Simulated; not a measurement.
Computed with DFT PBE, scalar-relativistic, plane waves, PAW. Settings: cutoff 420 eV, Γ-centred meshes spaced at most about 0.3 Å⁻¹, and about 0.25 Å⁻¹ or finer for metals (2π included), Gaussian smearing. No spin polarisation.

Temperature and zero-point effects are left out.

Two forms of HfTi4Si were relaxed alike.

A.

```xyz
6
Lattice="6.3144 0.0000 0.0000 0.0000 6.3144 0.0000 0.0000 0.0000 2.9202" Properties=species:S:1:pos:R:3 pbc="T T T"
Hf    0.0000    0.0000    1.4601
Ti    1.1136    3.1572    1.4601
Ti    5.2008    3.1572    1.4601
Ti    3.1572    1.1136    1.4601
Ti    3.1572    5.2008    1.4601
Si    3.1572    3.1572    0.0000
```

B.

```xyz
6
Lattice="0.0000 3.7505 3.7505 3.7505 0.0000 3.7505 3.7505 3.7505 0.0000" Properties=species:S:1:pos:R:3 pbc="T T T"
Hf    1.8752    1.8752    1.8752
Ti    2.8345    2.8345    4.6664
Ti    2.8345    4.6664    2.8345
Ti    4.6664    2.8345    2.8345
Ti    4.6664    4.6664    4.6664
Si    0.0000    0.0000    0.0000
```

**Question.** Which is lower in energy, and by how much?

**Answer.** B is lower, by 0.32 eV/atom. A has space group P4/mmm (No. 123), 19.4 Å³/atom and no gap on its mesh; B has space group F-43m (No. 216), 17.6 Å³/atom and no gap. Counting Hf or Ti atoms around Si (for each partner element, those within 1.25 times its shortest distance or 1.15 times the sum of covalent radii, where it is the nearest in units of that sum or under 1.3), A has Si 8 and B has Si 16. The denser one is the lower, and pressure would at first widen the difference. Even the lower one lies +0.17 eV/atom against the reference forms of the elements (uncorrected), so neither is stable at this level. Both come from invented guesses. The lowest form computed isn't among them: it has space group P6/mmm (No. 191), 16.8 Å³/atom and lies 0.34 eV/atom below the best shown.

These runs have no spin–orbit coupling, which can matter for Hf. Cells relaxed within their symmetry can be saddle points. Some structure types and database cells were kept out of the candidates from the start, so a known form may be missing.
